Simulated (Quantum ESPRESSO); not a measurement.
# Tuning the work function of Mo(100), part 5 of 8

Aim: how a monolayer of each of several elements shifts the work function of Mo(100).

Quantum ESPRESSO 7.5; plane-wave DFT, PBE, GBRV ultrasoft pseudopotentials.

So far. Step 7 (Self-consistent run, S overlayer): Inside the slab this potential holds the local part of the pseudopotentials, which can be repulsive at the nuclei; only its value in the vacuum has a meaning of its own. Step 8 (Projected density of states, S overlayer): The atomic orbitals miss 0.2 % of the occupied states; for empty states the projections can miss much more.

### 9. Relaxing the ions, Se overlayer

System of this step: Mo(100), 5 layers, one monolayer of Se on hollow sites. The cell holds 6 atoms: 5 Mo and 1 Se. Its edges and angles: a = 3.150 Å, b = 3.150 Å, c = 25.300 Å, α = 90.0°, β = 90.0°, γ = 90.0°. It derives from Mo. Vacuum lies along c.

File Se.relax.in:

```
&control
  prefix = 'Se.relax'
  outdir = './out'
  pseudo_dir = './pseudo'
  nstep = 40
  forc_conv_thr = 0.001
  calculation = 'relax'
/
&system
  ibrav = 0
  nat = 6
  ntyp = 2
  ecutwfc = 40
  ecutrho = 200
  occupations = 'smearing'
  smearing = 'mv'
  degauss = 0.02
/
&electrons
  conv_thr = 1e-07
  mixing_beta = 0.4
  electron_maxstep = 120
  mixing_mode = 'local-TF'
/
&ions
/
ATOMIC_SPECIES
  Mo  95.9500  mo_pbe_v1.uspp.F.UPF
  Se  78.9710  se_pbe_v1.uspp.F.UPF
CELL_PARAMETERS angstrom
  3.15000000000000 0.00000000000000 0.00000000000000
  0.00000000000000 3.15000000000000 0.00000000000000
  0.00000000000000 0.00000000000000 25.30000000000000
ATOMIC_POSITIONS crystal
  Mo  0.000000000000 0.000000000000 0.328063241107 0 0 0
  Mo  0.500000000000 0.500000000000 0.390316205534 0 0 0
  Mo  0.000000000000 0.000000000000 0.452569169960 0 0 0
  Mo  0.500000000000 0.500000000000 0.514822134387
  Mo  0.000000000000 0.000000000000 0.577075098814
  Se  0.500000000000 0.500000000000 0.640147378406
K_POINTS automatic
  8 8 1 0 0 0
```

Run with:

```bash
$ OMP_NUM_THREADS=1 mpirun -n 4 pw.x -nk 4 -in Se.relax.in > Se.relax.out
```

Log:

```text
[banner, memory and clock lines left out]
Program PWSCF v.7.5 starts
[...]
Message from routine setup:
[...]
number of electrons       =        76.00
     number of Kohn-Sham states=           46
     kinetic-energy cutoff     =      40.0000  Ry
     charge density cutoff     =     200.0000  Ry
[...]
number of k points=    15  Marzari-Vanderbilt smearing, width (Ry)=  0.0200
[...]
Dense  grid:    80871 G-vectors     FFT dimensions: (  27,  27, 216)
[...]
negative rho (up, down):  5.268E-03 0.000E+00
     Starting wfcs are   69 randomized atomic wfcs
[...]
negative rho (up, down):  2.275E-03 0.000E+00
[...]
estimated scf accuracy    <       5.84746054 Ry
[...]
negative rho (up, down):  8.259E-04 0.000E+00
[...]
estimated scf accuracy    <       2.24468958 Ry
[...]
negative rho (up, down):  3.047E-04 0.000E+00
[...]
estimated scf accuracy    <       0.45475799 Ry
[...]
negative rho (up, down):  1.749E-04 0.000E+00
[...]
estimated scf accuracy    <       0.06898774 Ry
[...]
negative rho (up, down):  8.089E-05 0.000E+00
[...]
estimated scf accuracy    <       0.06292708 Ry
[...]
negative rho (up, down):  5.384E-05 0.000E+00
[...]
estimated scf accuracy    <       0.09494614 Ry
[...]
negative rho (up, down):  3.428E-05 0.000E+00
[...]
estimated scf accuracy    <       0.03677377 Ry
[...]
negative rho (up, down):  1.450E-04 0.000E+00
[...]
estimated scf accuracy    <       0.01660805 Ry
[...]
negative rho (up, down):  5.569E-04 0.000E+00
[...]
estimated scf accuracy    <       0.00728769 Ry
[...]
negative rho (up, down):  1.390E-02 0.000E+00
[...]
estimated scf accuracy    <       0.00964761 Ry
[...]
negative rho (up, down):  1.330E-02 0.000E+00
[...]
estimated scf accuracy    <       0.00368217 Ry
[...]
negative rho (up, down):  1.394E-02 0.000E+00
[...]
estimated scf accuracy    <       0.00144602 Ry
[...]
negative rho (up, down):  7.186E-03 0.000E+00
[...]
estimated scf accuracy    <       0.00370724 Ry
[...]
negative rho (up, down):  7.229E-03 0.000E+00
[...]
estimated scf accuracy    <       0.00413198 Ry
[...]
negative rho (up, down):  6.357E-03 0.000E+00
[...]
estimated scf accuracy    <       0.00025972 Ry
[...]
negative rho (up, down):  6.040E-03 0.000E+00
[...]
estimated scf accuracy    <       0.00029325 Ry
[...]
negative rho (up, down):  5.335E-03 0.000E+00
[...]
estimated scf accuracy    <       0.00011219 Ry
[...]
negative rho (up, down):  5.282E-03 0.000E+00
[...]
estimated scf accuracy    <       0.00000961 Ry
[...]
negative rho (up, down):  5.278E-03 0.000E+00
[...]
estimated scf accuracy    <       0.00000547 Ry
[...]
negative rho (up, down):  5.253E-03 0.000E+00
[...]
estimated scf accuracy    <       0.00000085 Ry
[...]
negative rho (up, down):  5.240E-03 0.000E+00
[...]
estimated scf accuracy    <       0.00000032 Ry
[...]
negative rho (up, down):  5.264E-03 0.000E+00
[...]
estimated scf accuracy    <       0.00000025 Ry
[...]
negative rho (up, down):  5.269E-03 0.000E+00
[...]
estimated scf accuracy    <       0.00000045 Ry
[...]
negative rho (up, down):  5.280E-03 0.000E+00
[...]
the Fermi energy is     4.7693 ev
!    total energy              =    -740.15020709 Ry
     estimated scf accuracy    <          6.4E-09 Ry
     smearing contrib. (-TS)   =       0.00091653 Ry
     internal energy E=F+TS    =    -740.15112362 Ry
[...]
one-electron contribution =   -7102.39785360 Ry
     hartree contribution      =    3555.33807083 Ry
     xc contribution           =    -126.24560265 Ry
     ewald contribution        =    2933.15426180 Ry
     convergence has been achieved in  24 iterations
     negative rho (up, down):  5.280E-03 0.000E+00
[...]
Total force =     0.068618     Total SCF correction =     0.000119
[...]
negative rho (up, down):  5.368E-03 0.000E+00
[...]
negative rho (up, down):  5.350E-03 0.000E+00
[...]
estimated scf accuracy    <       0.00146382 Ry
[...]
negative rho (up, down):  5.345E-03 0.000E+00
[...]
estimated scf accuracy    <       0.00052434 Ry
[...]
negative rho (up, down):  5.356E-03 0.000E+00
[...]
estimated scf accuracy    <       0.00010334 Ry
[...]
negative rho (up, down):  5.360E-03 0.000E+00
[...]
estimated scf accuracy    <       0.00000835 Ry
[...]
negative rho (up, down):  5.365E-03 0.000E+00
[...]
estimated scf accuracy    <       0.00000203 Ry
[...]
negative rho (up, down):  5.369E-03 0.000E+00
[...]
estimated scf accuracy    <       0.00000081 Ry
[...]
negative rho (up, down):  5.374E-03 0.000E+00
[...]
estimated scf accuracy    <       0.00000024 Ry
[...]
negative rho (up, down):  5.374E-03 0.000E+00
[...]
estimated scf accuracy    <       0.00000019 Ry
[...]
negative rho (up, down):  5.349E-03 0.000E+00
[...]
the Fermi energy is     4.7549 ev
!    total energy              =    -740.15425413 Ry
     estimated scf accuracy    <       0.00000007 Ry
     smearing contrib. (-TS)   =       0.00124245 Ry
     internal energy E=F+TS    =    -740.15549659 Ry
[...]
one-electron contribution =   -7097.52024975 Ry
     hartree contribution      =    3552.88582875 Ry
     xc contribution           =    -126.25461281 Ry
     ewald contribution        =    2930.73353723 Ry
     convergence has been achieved in   9 iterations
     negative rho (up, down):  5.349E-03 0.000E+00
[...]
Total force =     0.049085     Total SCF correction =     0.000749
[...]
negative rho (up, down):  5.418E-03 0.000E+00
[...]
negative rho (up, down):  5.379E-03 0.000E+00
[...]
estimated scf accuracy    <       0.00123887 Ry
[...]
negative rho (up, down):  5.343E-03 0.000E+00
[...]
estimated scf accuracy    <       0.00034816 Ry
[...]
negative rho (up, down):  5.312E-03 0.000E+00
[...]
estimated scf accuracy    <       0.00008878 Ry
[...]
negative rho (up, down):  5.298E-03 0.000E+00
[...]
estimated scf accuracy    <       0.00001413 Ry
[...]
negative rho (up, down):  5.295E-03 0.000E+00
[...]
estimated scf accuracy    <       0.00000250 Ry
[...]
negative rho (up, down):  5.296E-03 0.000E+00
[...]
estimated scf accuracy    <       0.00000076 Ry
[...]
negative rho (up, down):  5.303E-03 0.000E+00
[...]
estimated scf accuracy    <       0.00000023 Ry
[...]
negative rho (up, down):  5.315E-03 0.000E+00
[...]
negative rho (up, down):  5.306E-03 0.000E+00
[...]
estimated scf accuracy    <       0.00000070 Ry
[...]
negative rho (up, down):  5.412E-03 0.000E+00
[...]
estimated scf accuracy    <       0.00000044 Ry
[...]
negative rho (up, down):  5.436E-03 0.000E+00
[...]
estimated scf accuracy    <       0.00000036 Ry
[...]
negative rho (up, down):  5.446E-03 0.000E+00
[...]
estimated scf accuracy    <       0.00000010 Ry
[...]
negative rho (up, down):  5.447E-03 0.000E+00
[...]
estimated scf accuracy    <       0.00000005 Ry
[...]
negative rho (up, down):  5.447E-03 0.000E+00
[...]
the Fermi energy is     4.7973 ev
!    total energy              =    -740.15949808 Ry
     estimated scf accuracy    <       0.00000001 Ry
     smearing contrib. (-TS)   =       0.00134921 Ry
     internal energy E=F+TS    =    -740.16084729 Ry
[...]
one-electron contribution =   -7092.40480879 Ry
     hartree contribution      =    3550.49215819 Ry
     xc contribution           =    -126.30351601 Ry
     ewald contribution        =    2928.05531932 Ry
     convergence has been achieved in  15 iterations
     negative rho (up, down):  5.447E-03 0.000E+00
[...]
Total force =     0.011533     Total SCF correction =     0.000362
[...]
negative rho (up, down):  5.415E-03 0.000E+00
[...]
negative rho (up, down):  5.357E-03 0.000E+00
[...]
estimated scf accuracy    <       0.00250791 Ry
[...]
negative rho (up, down):  5.298E-03 0.000E+00
[...]
estimated scf accuracy    <       0.00026263 Ry
[...]
negative rho (up, down):  5.217E-03 0.000E+00
[...]
estimated scf accuracy    <       0.00015967 Ry
[...]
negative rho (up, down):  5.171E-03 0.000E+00
[...]
estimated scf accuracy    <       0.00002119 Ry
[...]
negative rho (up, down):  5.170E-03 0.000E+00
[...]
estimated scf accuracy    <       0.00000356 Ry
[...]
negative rho (up, down):  5.172E-03 0.000E+00
[...]
estimated scf accuracy    <       0.00000276 Ry
[...]
negative rho (up, down):  5.205E-03 0.000E+00
[...]
estimated scf accuracy    <       0.00000133 Ry
[...]
negative rho (up, down):  5.245E-03 0.000E+00
[...]
estimated scf accuracy    <       0.00000065 Ry
[...]
negative rho (up, down):  5.317E-03 0.000E+00
[...]
estimated scf accuracy    <       0.00000057 Ry
[...]
negative rho (up, down):  5.393E-03 0.000E+00
[...]
estimated scf accuracy    <       0.00000019 Ry
[...]
negative rho (up, down):  5.423E-03 0.000E+00
[...]
estimated scf accuracy    <       0.00000015 Ry
[...]
negative rho (up, down):  5.436E-03 0.000E+00
[...]
estimated scf accuracy    <       0.00000004 Ry
[...]
negative rho (up, down):  5.448E-03 0.000E+00
[...]
estimated scf accuracy    <       0.00000003 Ry
[...]
negative rho (up, down):  5.450E-03 0.000E+00
[...]
the Fermi energy is     4.8217 ev
!    total energy              =    -740.15979130 Ry
     estimated scf accuracy    <          6.3E-09 Ry
     smearing contrib. (-TS)   =       0.00176414 Ry
     internal energy E=F+TS    =    -740.16155544 Ry
[...]
one-electron contribution =   -7094.85448298 Ry
     hartree contribution      =    3551.78088812 Ry
     xc contribution           =    -126.32333541 Ry
     ewald contribution        =    2929.23537483 Ry
     convergence has been achieved in  14 iterations
     negative rho (up, down):  5.450E-03 0.000E+00
[...]
Total force =     0.009598     Total SCF correction =     0.000223
[...]
negative rho (up, down):  5.467E-03 0.000E+00
[...]
negative rho (up, down):  5.468E-03 0.000E+00
[...]
estimated scf accuracy    <       0.00002906 Ry
[...]
negative rho (up, down):  5.468E-03 0.000E+00
[...]
estimated scf accuracy    <       0.00000778 Ry
[...]
negative rho (up, down):  5.467E-03 0.000E+00
[...]
estimated scf accuracy    <       0.00000427 Ry
[...]
negative rho (up, down):  5.465E-03 0.000E+00
[...]
estimated scf accuracy    <       0.00000011 Ry
[...]
negative rho (up, down):  5.464E-03 0.000E+00
[...]
estimated scf accuracy    <       0.00000003 Ry
[...]
negative rho (up, down):  5.464E-03 0.000E+00
[...]
estimated scf accuracy    <       0.00000001 Ry
[...]
negative rho (up, down):  5.463E-03 0.000E+00
[...]
estimated scf accuracy    <          5.9E-09 Ry
[...]
negative rho (up, down):  5.468E-03 0.000E+00
[...]
the Fermi energy is     4.8231 ev
!    total energy              =    -740.15988137 Ry
     estimated scf accuracy    <          2.2E-09 Ry
     smearing contrib. (-TS)   =       0.00173540 Ry
     internal energy E=F+TS    =    -740.16161678 Ry
[...]
one-electron contribution =   -7098.27369408 Ry
     hartree contribution      =    3553.49109978 Ry
     xc contribution           =    -126.32611163 Ry
     ewald contribution        =    2930.94708916 Ry
     convergence has been achieved in   8 iterations
     negative rho (up, down):  5.468E-03 0.000E+00
[...]
Total force =     0.008870     Total SCF correction =     0.000179
[...]
WARNING: bfgs curvature condition failed, Theta= 0.863
[...]
negative rho (up, down):  5.484E-03 0.000E+00
[...]
negative rho (up, down):  5.484E-03 0.000E+00
[...]
estimated scf accuracy    <       0.00001169 Ry
[...]
negative rho (up, down):  5.484E-03 0.000E+00
[...]
estimated scf accuracy    <       0.00000668 Ry
[...]
negative rho (up, down):  5.482E-03 0.000E+00
[...]
estimated scf accuracy    <       0.00000245 Ry
[...]
negative rho (up, down):  5.482E-03 0.000E+00
[...]
estimated scf accuracy    <       0.00000026 Ry
[...]
negative rho (up, down):  5.482E-03 0.000E+00
[...]
estimated scf accuracy    <       0.00000003 Ry
[...]
negative rho (up, down):  5.481E-03 0.000E+00
[...]
estimated scf accuracy    <       0.00000001 Ry
[...]
negative rho (up, down):  5.481E-03 0.000E+00
[...]
estimated scf accuracy    <          4.4E-09 Ry
[...]
negative rho (up, down):  5.481E-03 0.000E+00
[...]
estimated scf accuracy    <          1.9E-09 Ry
[...]
negative rho (up, down):  5.486E-03 0.000E+00
[...]
the Fermi energy is     4.8248 ev
!    total energy              =    -740.15996891 Ry
     estimated scf accuracy    <          9.8E-10 Ry
     smearing contrib. (-TS)   =       0.00171139 Ry
     internal energy E=F+TS    =    -740.16168029 Ry
[...]
one-electron contribution =   -7101.97816684 Ry
     hartree contribution      =    3555.34334516 Ry
     xc contribution           =    -126.32926754 Ry
     ewald contribution        =    2932.80240893 Ry
     convergence has been achieved in   9 iterations
     negative rho (up, down):  5.486E-03 0.000E+00
[...]
Total force =     0.008211     Total SCF correction =     0.000092
[...]
negative rho (up, down):  5.509E-03 0.000E+00
[...]
negative rho (up, down):  5.509E-03 0.000E+00
[...]
estimated scf accuracy    <       0.00004111 Ry
[...]
negative rho (up, down):  5.506E-03 0.000E+00
[...]
estimated scf accuracy    <       0.00001882 Ry
[...]
negative rho (up, down):  5.505E-03 0.000E+00
[...]
estimated scf accuracy    <       0.00000157 Ry
[...]
negative rho (up, down):  5.504E-03 0.000E+00
[...]
estimated scf accuracy    <       0.00000016 Ry
[...]
negative rho (up, down):  5.504E-03 0.000E+00
[...]
estimated scf accuracy    <       0.00000004 Ry
[...]
negative rho (up, down):  5.503E-03 0.000E+00
[...]
estimated scf accuracy    <       0.00000002 Ry
[...]
negative rho (up, down):  5.503E-03 0.000E+00
[...]
estimated scf accuracy    <          8.6E-09 Ry
[...]
negative rho (up, down):  5.503E-03 0.000E+00
[...]
estimated scf accuracy    <          3.4E-09 Ry
[...]
negative rho (up, down):  5.504E-03 0.000E+00
[...]
estimated scf accuracy    <          2.4E-09 Ry
[...]
negative rho (up, down):  5.511E-03 0.000E+00
[...]
```

Run time: 14 min. Hardware: 4 MPI ranks of Arm Neoverse N1, shared host; peak memory 0.72 GiB; 54 min of CPU time.

The steps of the relaxation:

```tsv
step	energy less that of the first step (eV)	largest force (eV/Å)
1	0.0000	1.2622
2	-0.0551	0.8461
3	-0.0970	0.5325
4	-0.1264	0.2871
5	-0.1304	0.2004
6	-0.1316	0.1881
7	-0.1328	0.1778
8	-0.1345	0.1613
9	-0.1366	0.1348
10	-0.1389	0.0932
11	-0.1406	0.0671
12	-0.1408	0.0534
13	-0.1409	0.0227
```

The atoms that moved most (Å):

```tsv
atom	dx	dy	dz	length
Se6	0.000	0.000	-0.186	0.186
Mo4	0.000	0.000	-0.077	0.077
Mo5	0.000	0.000	0.046	0.046
```

The relaxation lowers the energy by 23 meV an atom. On the free atoms the largest force ends at 0.023 eV/Å.

This step gave:

| Quantity | Value |
| --- | --- |
| free energy | -10070.3974 eV |
| Fermi energy | 4.841 eV |

(Part 5 of 8 ends here.)

[Logs are printed without paths, hosts, clocks, repeated set-up lines and the standing remarks that a program may print on its own settings, such as how far it seeks lower states.]

[Hosts, paths, dates, database ids (printed as entryN), source tags and the programs' standing remarks are cut or masked in the printed files.]

[Maps of the electrostatic potential energy from the unnamed code leave out the sawtooth potential of an applied field or a dipole correction, so their vacuum need not be flat; planar profiles and work functions include it.]
